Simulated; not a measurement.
## BiMo (NiAs-type structure)

Method: PBE, scalar-relativistic; no spin polarisation; PAW, 420 eV, Γ-centred 10×10×6 mesh, 0.05 eV Gaussian smearing. The datasets are the program's generated set soft_2.

```xyz
4
Lattice="4.6006 0.0000 0.0000 -2.3003 3.9843 0.0000 0.0000 0.0000 5.1398" Properties=species:S:1:pos:R:3 pbc="T T T"
Mo    0.0000    0.0000    0.0000
Mo    0.0000    0.0000    2.5699
Bi    0.0000    2.6562    1.2849
Bi    2.3003    1.3281    3.8548
```

The structure was built from a prototype; whether the compound forms in it isn't claimed.

The geometry was relaxed with PBE and stays fixed; the gap of the first row includes a band path, the others are on their meshes. A negative pressure means that the level wants a smaller cell.

```csv
level,k-mesh,gap (eV),P (GPa),rough cost (core-min)
PBE,10×10×6,metal,0.0,–
LDA,10×10×6,metal,-6.9,0.18
PBE with spin–orbit coupling,10×10×6,metal,0.0,1.8
PBEsol,10×10×6,metal,-4.5,0.19
```

Question: And under HSE06 (6×6×4): gap, pressure?

Answer: Gap zero (metallic), pressure -4.6 GPa; cost roughly 2.2 core-minutes.

Question: What do the gap and the pressure become under r²SCAN (10×10×6, 500 eV)?

Answer: Gap zero (metallic), pressure -1.9 GPa; cost of the order of 30 core-seconds.

**Reading the ladder.**

To first order a pressure P at this geometry moves the equilibrium volume by ΔV/V ≈ P/B0, with B0 = 107 GPa from PBE's equation of state: r²SCAN −1.88/107.3 = −1.8 %, about 23.1 Å³/atom; PBEsol −4.53/107.3 = −4.2 %, about 22.6 Å³/atom; LDA −6.94/107.3 = −6.5 %, about 22.0 Å³/atom; HSE06 −4.57/107.3 = −4.3 %, about 22.5 Å³/atom (from 23.55). These are estimates, not relaxations, and those over 6 % overshoot where the cell shrinks, since it stiffens.

The pressures rise from LDA over PBEsol to PBE. The gradient terms favour an uneven density and so weaken the binding; PBEsol's are smaller than PBE's, and LDA has none.

The hybrid's mesh is coarser. The hybrid's pressure is less tightly converged. Pressures are a third of the stress tensor's trace; costs are rough, on shared cores (Arm Neoverse V2).
